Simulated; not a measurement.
# TaH: relaxing cell and atoms

Aim: in TaH, a structure type of another compound, with these elements put in, relax cell and atoms, then read levels, charges and fields where it ends.

Method: DFT, r2SCAN, no spin polarisation, plane waves, PAW.

It takes space group Pm-3m (No. 221, cubic). The conventional cell has a = 2.877 Å, b = 2.877 Å, c = 2.877 Å, α = 90.00°, β = 90.00°, γ = 90.00°. Ta (site symmetry m-3m) is surrounded by 8 H at 2.49 Å. Around H (site symmetry m-3m) lie 8 Ta at 2.49 Å.

Symmetry-reduced, conventional setting; the input below types the cell that was run:

```cif
data_structure
_symmetry_space_group_name_H-M 'Pm-3m'
_symmetry_Int_Tables_number 221
_cell_length_a 2.8772
_cell_length_b 2.8772
_cell_length_c 2.8772
_cell_angle_alpha 90.000
_cell_angle_beta 90.000
_cell_angle_gamma 90.000
_cell_volume 23.82
loop_
_atom_site_label
_atom_site_type_symbol
_atom_site_symmetry_multiplicity
_atom_site_Wyckoff_symbol
_atom_site_fract_x
_atom_site_fract_y
_atom_site_fract_z
_atom_site_occupancy
Ta1 Ta 1 b 0.50000 0.50000 0.50000 1
H1 H 1 a 0.00000 0.00000 0.00000 1
```

The first density is read from a saved solution for the starting cell.

The structure above is the start of the run; the results belong to its end.

| quantity | value |
| --- | --- |
| moves | 4 |
| energy gained | 80.8 meV/atom |
| largest move | 0.00 Å |
| space group (0.01 Å), before / after | Pm-3m / Pm-3m |
| cell | a = 2.764 Å, b = 2.764 Å, c = 2.764 Å, α = 90.00°, β = 90.00°, γ = 90.00° |
| volume | 10.56 Å³/atom (-11.3 %) |
| pressure at the end | 0.00 GPa |
| formation energy (elements from separate runs) | 0.63 eV/atom |
| character | metal |
| density of states, mean within 0.25 eV of the Fermi level | 0.8 per eV per cell |
| Bader charges | Ta +0.47, H -0.47 e |

The volume shrank by 11.3 %, and the atoms end where they began within the cell; the energy fell by 80.8 meV per atom. The run held to 48 symmetry operations, so a lower structure without them is not ruled out. Bands cross the Fermi level: a metal; within 0.25 eV of the Fermi level the density of states averages 0.8 per eV per cell, mostly Ta d (86 %). Against the elements' reference phases (Ta bcc, H2 molecule; separate runs with the same functional) the formation energy is 0.63 eV per atom, so at this geometry it is not bound against them. Ta loses most charge (+0.47 e on average) and H gains most (-0.47 e).

Q: Write an input and a launch command for the first run that leads to these results.

The input that was used; it is not the only one that fits:

The input, input.yaml:

```yaml
crystal:
  lattice:
    - [2.877174, 0.0, 0.0]
    - [0.0, 2.877174, 0.0]
    - [0.0, 0.0, 2.877174]
  atoms:
    - { symbol: Ta, position: [0.5, 0.5, 0.5] }
    - { symbol: H, position: [0.0, 0.0, 0.0] }
  symmetry: { tolerance: 0.0003 }
kpoints:
  mp_grid: { grid: [12, 12, 12], shift: [0, 0, 0] }
magnetization:
  spin_polarized: false
scf:
  occupations: { method: fermi_dirac }
  lower_state_search: "off"
hamiltonian:
  pseudopotentials: { kind: paw }
  xc: r2scan
basis:
  ecutwfc: 500
  fft_grid_basis: typed
relax:
  max_steps: 40
  cell: { p_target: 0.0 }
  f_tol: 0.03
output:
  forces: true
  stress: true
  eigenvalues: true
  bader: true
  populations: true
  elf: true
  write_potential: true
  volumetric_format: npy
  dos:
    e_range: [-12, 8]
    de: 0.05
    projected: { site_lists: { H: [H], Ta: [Ta] } }
  write_density: true
checkpoint:
  read: saved_state
```

The run is started by

```console
$ dft run input.yaml --threads 2 --pin off --max-ram 2560MiB --backend cpu --events-out ev --progress --plain --runs-dir out
```

Run time: the run behind this (2 atoms in its input) took 21 s of wall time on 2 threads of Arm Neoverse V1, with a peak memory of 0.38 GiB. The host was shared, so the time is rough. The program was a development build.
